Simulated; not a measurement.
Method: DFT PBE, scalar-relativistic, plane waves, PAW. All cells share a 420 eV cutoff and Γ-centred k meshes spaced at most about 0.3 Å⁻¹ (about 0.25 or finer for metals, 2π included). No spin polarisation.

Each guess is relaxed in cell and atoms at zero pressure, on a coarse mesh first where it starts far from rest and then on a converged one. The steps can't lower the symmetry of the start, but it can rise. Energies are static (0 K, no zero-point motion).

Two unrelaxed guesses for Mg₂C₂F₅:

Guess 1.

Space group P4/mmm (No. 123). a = 3.598 Å, b = 3.598 Å, c = 7.871 Å, α = 90.00°, β = 90.00°, γ = 90.00°
```
atom  site  symmetry       x       y       z
  Mg    1a     4/mmm  0.0000  0.0000  0.0000
  Mg    1b     4/mmm  0.0000  0.0000  0.5000
   C    2h       4mm  0.5000  0.5000  0.7371
   F    4i      2mm. 0.0000  0.5000  0.7678
   F    1d     4/mmm  0.5000  0.5000  0.5000
```

Guess 2.

Space group P4/mmm (No. 123). a = 5.458 Å, b = 5.458 Å, c = 3.614 Å, α = 90.00°, β = 90.00°, γ = 90.00°
```csv
atom,site,symmetry,x,y,z
Mg,2f,mmm.,0.5000,0.0000,0.0000
C,1b,4/mmm,0.0000,0.0000,0.5000
C,1d,4/mmm,0.5000,0.5000,0.5000
F,4k,m.2m,0.7288,0.2712,0.5000
F,1a,4/mmm,0.0000,0.0000,0.0000
```

Question: Do they relax into the same structure? If not, which is lower?

Answer: No. Guess 1 ends lower, by 0.69 eV/atom. Guess 1: P4/mmm at 11.3 Å³/atom → P4/mmm at 10.0 Å³/atom; Guess 2: P4/mmm at 12.0 Å³/atom → P4/mmm at 12.7 Å³/atom. Counting C or F atoms around Mg (for each partner element, those within 1.25 times its shortest distance or 1.15 times the sum of covalent radii, where it is the nearest in units of that sum or under 1.3; the shortest distance is added where it exceeds 1.18 times the sum of covalent radii; a slash parts the counts of unlike sites), the end of guess 1 has Mg 12 from 2.5 Å/16 and the end of guess 2 has Mg 10 from 2.7 Å. The end of guess 1 holds C–C pairs (shortest 1.25 Å); in the end of guess 2 the shortest C–C distance is 3.51 Å. End of guess 1. Conventional cell: a = 3.510 Å, c = 7.282 Å. Around Mg on its first site lie 8 F at 2.49 Å and 8 C at 2.56 Å; around C lie 1 C at 1.25 Å, 4 F at 2.10 Å and 4 Mg at 2.56 Å; F on a site of symmetry 2mm is surrounded by 2 C at 2.10 Å, 6 F at 2.48–2.56 Å and 4 Mg at 2.49–2.56 Å; 2 more sites not described. End of guess 2. Conventional cell: a = 5.713 Å, c = 3.514 Å. Around Mg lie 8 F at 2.68 Å and 2 F at 2.86 Å; C on its first site is surrounded by 2 F at 1.76 Å and 4 F at 1.98 Å; around F on a site of symmetry m2m lie 2 C at 1.98–2.06 Å, 4 F at 2.65–2.80 Å and 4 Mg at 2.68 Å; 2 more sites not described.

Ends held by symmetry can be saddle points. In P4/mmm at 10.0 Å³/atom, P4/mmm at 12.7 Å³/atom an odd number of electrons in the primitive cell allows no gap without spin; a larger cell or a magnetic state could open one. C stands nearly free of neighbours here, and without spin polarisation the energy of such atoms comes out too high. A magnetic state wasn't ruled out in cells without spin, among them P4/mmm at 10.0 Å³/atom, P4/mmm at 12.7 Å³/atom.
